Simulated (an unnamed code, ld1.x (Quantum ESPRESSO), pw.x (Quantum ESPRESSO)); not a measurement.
# magnesium (Mg): does the PAW potential hold in the solid?

ld1.x (Quantum ESPRESSO) 7.5 input, shortened:

```
&input
   title='Mg', zed=12., rel=1, dft='PBE', iswitch=3,
   config='[Ne] 3s2 3p0'
 /
 &inputp
   pseudotype=3, lpaw=.true., tm=.true., lloc=-2, rcloc=2.30,
   nlcc=.false.,
   which_augfun='PSQ', rmatch_augfun_nc=.true.
 /
4
3S  1  0   2.00   0.00  2.10  2.65  0.0
3S  1  0   0.00   1.20  2.10  2.65  0.0
3P  2  1   0.00   0.00  3.10  3.32  0.0
3P  2  1   0.00   0.25  3.10  3.32  0.0
 &test
   configts(1)='3s2 3p0'
 /
```

Atomic tests: cutoffs needed: 6 Ry and 6 Ry (the cutoffs (Ry, on a coarse ladder) from which the occupation-weighted sum of valence levels, in a spherical-Bessel basis at the reference potential, stays within 10 and 1 mRy of its value at 400 Ry); ghost test: no extra level below or beside the all-electron valence levels (s, p, d, f tested) (spherical-Bessel basis up to 400 Ry, 20 bohr box); largest excitation error: -13 meV (all-electron minus pseudo) for 3s0 3p1, out of 5 test configurations.

Crystal test: diamond Mg in pw.x 7.5, no spin, 8³ k-points, Fermi–Dirac smearing 0.01 Ry, cutoffs 40/320 Ry. The reference is all-electron LAPW (unnamed code) with the same functional, mesh and smearing; V0 and B0 come from Birch–Murnaghan fits to the pressures at five volumes. Errors are pseudo minus all-electron; Δ is the rms difference of the E(V) curves that follow from these fits, minima aligned, over ±6 % about the mean V0. Mesh and smearing are coarse, so the numbers serve the comparison and aren't converged zero-temperature values; the lattice is a test structure that the element need not adopt.

All-electron: a0 = 6.869 Å (V0 = 40.52 Å³/atom), B0 = 10.6 GPa.

Question: How far does the potential miss the all-electron equation of state?

Answer: mean pressure error (GPa): +0.17; a0 (Å): 6.906; a0 error (%): +0.54; B0 error (%): -1.9; Δ (meV/atom): 1.5. The largest radius (3.32 bohr) exceeds half the bond length (2.81 bohr), so the spheres overlap, which is one possible source of error among others. This is a poor potential for the solid.

```
V (Å³/atom)  P all-electron (GPa)  P pseudo (GPa)
     38.538                  0.59            0.79
     39.552                  0.27            0.46
     40.566                 -0.01            0.16
     41.580                 -0.26           -0.10
     42.594                 -0.48           -0.33
```

Question: At the middle volume, how do free energy and pressure move when the wave cutoff is lowered (ecutrho held at 320 Ry)?

Answer:

```
cutoff (Ry)  shift of F (meV/atom)  shift of P (GPa)
         18                   +0.2             -0.00
         24                   +0.0             +0.00
         32                   +0.0             +0.00
```

The 8 pw.x runs together took about 64 s on one core of a shared server CPU.
